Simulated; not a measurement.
# EuAl2Si2: settings compared

Launch command:

```bash
dft run input.yaml --threads 1 --pin off --max-ram 2560MiB --backend cpu --events-out ev --progress --plain --runs-dir out
```

Input:

```yaml
crystal:
  lattice:
    - [2.018387, 3.56949, 0.052362]
    - [-1.914972, 3.509784, 0.136694]
    - [-0.146416, 0.189507, 7.328117]
  atoms:
    - { symbol: Eu, position: [0.923174, 0.00706, 0.979741], spin: 6.7 }
    - { symbol: Si, position: [0.294517, 0.310129, 0.273545] }
    - { symbol: Si, position: [0.67769, 0.67667, 0.706689] }
    - { symbol: Al, position: [0.373871, 0.296889, 0.633184] }
    - { symbol: Al, position: [0.60713, 0.69141, 0.373631] }
kpoints:
  mp_grid: { grid: [5, 5, 3], shift: [0.0, 0.5, 0.0] }
magnetization:
  spin_polarized: true
scf:
  occupations: { method: cold, width: 0.017 }
hamiltonian:
  pseudopotentials: { kind: paw }
  xc: pbe
basis:
  ecutwfc: 420
output:
  forces: true
  stress: true
  eigenvalues: true
```

Origin of the cell: a strained cell with displaced atoms, so it need not be a known compound.

Output of this run (shortened):

```
Pseudopotentials: kind: paw
Pseudopotential: Eu, paw, valence charge 17, recommended cutoff 420 eV (normal), Eu.paw
Pseudopotential: Si, paw, valence charge 4, recommended cutoff 420 eV (normal), Si.paw
Pseudopotential: Al, paw, valence charge 3, recommended cutoff 420 eV (normal), Al.paw
Functional definition: PBE
  exchange = pbe_x(kappa = kappa, mu = beta*pi^2/3)
  correlation = pbe_c(beta = beta)
Crystal: 5 atoms, lattice volume = 101.888 Å³
Basis set: ecut = 420 eV, 2001 PW (Γ), exchange–correlation on 60×54×100 points (8 copies of the dense FFT grid, shifted against one another)
Bands: 24, of which v1, the nominal top of the filled ones, is band 16 counted from 1 (15 counted from 0)
Symmetry: 1 space group operations
Space group: P1 (ITA 1), of the structure as read, at distance tolerance 4.7e-5 Å
[… 9 lines left out …]
Initial density: superposition of atomic densities (chi_scale 0.1, normalization cell)
Starting moments: Σ|m| = 6.7 μB on 1 of 5 sites
Functional: x = pbe(κ = 0.804, μ = 0.219515), c = pbe(β = 0.066725)
SCF iter   1: F=—  HF=-11113.535042 eV  Δρ=2.68e-2  dr2=2.34e0  dr2_m=2.39e-1  M=6.813 μB ∫|m|=6.884 μB
SCF iter   2: F=—  HF=-11113.413511 eV  Δρ=1.94e-2  dr2=1.32e0  dr2_m=1.17e-1  M=6.815 μB ∫|m|=6.912 μB  defer=63
SCF iter   3: F=—  HF=-11113.395165 eV  Δρ=1.16e-2  dr2=2.01e-1  dr2_m=2.99e-2  M=6.920 μB ∫|m|=7.107 μB  defer=88
SCF iter   4: F=—  HF=-11113.474068 eV  Δρ=5.01e-3  dr2=7.15e-2  dr2_m=4.29e-3  M=6.920 μB ∫|m|=7.121 μB  defer=95
SCF iter   5: F=—  HF=-11113.549603 eV  Δρ=2.18e-3  dr2=9.80e-3  dr2_m=8.76e-4  M=6.954 μB ∫|m|=7.180 μB  defer=101
[… 3 lines left out …]
SCF iter   9: F=—  HF=-11113.550562 eV  S|Δr|=    0.00e0  Δρ=1.73e-3  dr2=3.13e-3  dr2_m=6.92e-4  M=6.953 μB ∫|m|=7.179 μB  defer=151  recentre
SCF iter  10: F=—  HF=-11113.550241 eV  S|Δr|=    0.00e0  Δρ=3.91e-5  dr2=5.72e-6  dr2_m=2.61e-7  M=6.944 μB ∫|m|=7.167 μB  defer=153
SCF iter  11: F=—  HF=-11113.550242 eV  S|Δr|=    0.00e0  Δρ=1.89e-5  dr2=5.00e-7  dr2_m=8.21e-8  M=6.943 μB ∫|m|=7.167 μB  defer=155
SCF iter  12: F=—  HF=-11113.550243 eV  S|Δr|=    0.00e0  Δρ=1.79e-5  dr2=4.20e-7  dr2_m=8.16e-8  M=6.943 μB ∫|m|=7.167 μB  defer=155
SCF iter  13: F=-11113.550243 eV  HF=-11113.550243 eV  S|Δr|=    0.00e0  Δρ=4.94e-6  dr2=3.50e-8  dr2_m=7.10e-9  M=6.943 μB ∫|m|=7.167 μB
SCF 1 converged in 13 iterations: F = -11113.550243 eV  dr2 = 3.50e-8
this state was not tested for a lower state beside it, because cold or Methfessel-Paxton smearing, or corrected tetrahedra, fill the levels in a way that the test cannot read (fill_not_monotonic; see scf.lower_state_search)
SCF converged after 13 iterations
Magnetization: 6.9425 μB (18.9713 up, 12.0287 down)
Absolute magnetization: 7.1679 μB (∫|ρ↑−ρ↓|, with the PAW one-centre terms)
Spin contamination: 0.0624 ħ² per cell (⟨S²⟩ above its minimum at these occupations)
Per-site moments (μB) at R_I (Å): [(6.689045, 1.211713), (-0.025684, 0.900110), (-0.018657, 0.883596), (-6.897e-5, 0.883596), (-0.004140, 0.900110)]
Free energy (F): -11113.550243 eV
Harris-Foulkes:  -11113.550243 eV  (|F-HF|=7.95e-9)
Internal energy: -11113.550250 eV  (E = F + TS)
E sigma→0 (E₀):  -11113.550245 eV
Entropy (-TS):   0.000007 eV (0.001 meV/atom)
Fermi energy:    8.977459 eV
--- Per-component energies (eV) ---
  E_band       = 10.319791
  E_kinetic    = 487.974123
  E_local      = -2605.982404  (includes V_loc(G=0)·N_el)
  E_nonlocal   = 541.265574
  E_hartree    = 1088.417612
  E_xc         = -372.010058
  E_vxc        = -360.604595  (∫ρ·V_xc dr)
  E_paw        = -8344.989648  (= ΣΔE_a)
  E_vpaw       = -229.176565  (= ΣTr[D̂ρ^β])
  E_aug_tail   = 0.000008  (compensation charges beyond the density's cutoff)
  E_ewald      = -1908.225457
  E_smearing   = 0.000007  (= −TS)
[… 3 lines left out …]
  atom   1  Eu     0.604852     0.473110     0.811650
  atom   2  Si    -2.643934     1.627275    -1.086436
  atom   3  Si     2.797812    -2.055410     1.644265
  atom   4  Al    -3.293658     1.551397    -1.174456
  atom   5  Al     2.534908    -1.596401    -0.195050
  max |Σ_I F_I| component: 2.97e-5 eV/Å
--- Stress (GPa, compression-positive) ---
       19.684018      -8.919865       7.009419
       -8.919864       6.977699      -3.961934
        7.009419      -3.961937       3.276357
  P = ⅓ Tr σ = 9.9794 GPa (99.794 kbar)
```

The same input was run again with these changes:

1. `basis.ecutrho_ratio` default → 9
2. `kpoints.mp_grid.grid` [5, 5, 3] → [2, 2, 2]; `scf.eigensolver.kind` default → davidson; `basis.precision` default → f64; `hamiltonian.xc` pbe → rpbe
3. `crystal.symmetry` default → { detect: false }
4. `hamiltonian.xc` pbe → lda; `accuracy` default → medium

```csv
run,end,SCF iterations,P (GPa),max force component (eV/Å),moment (μB),ΔE(σ→0) (meV/atom)
base,converged,13,9.98,3.294,6.94,0
1,converged,13,9.98,3.294,6.94,0.00
2,converged,12,12.08,3.262,7.00,–
3,converged,13,9.98,3.294,6.94,0.00
4,converged,11,5.59,3.155,6.96,–
```

Energies are compared only where functional, datasets, charge and starting cell are the same.

Not properties of the system: run 2 (too coarse or loose: `kpoints.mp_grid.grid` = [2, 2, 2]).

Caveats of the base run: f shells without a U or exact exchange are poorly placed; no spin-orbit coupling, though heavy elements are present; one start, so the magnetic state may not be the lowest; the k mesh is coarse if the cell is a metal.

Run 2: forces of this functional can be a tenth off on datasets made under PBE.

The base run ran for 40 s on 1 thread of Arm Neoverse V1, on a shared host, peak memory 0.44 GiB, from the program's own first density.
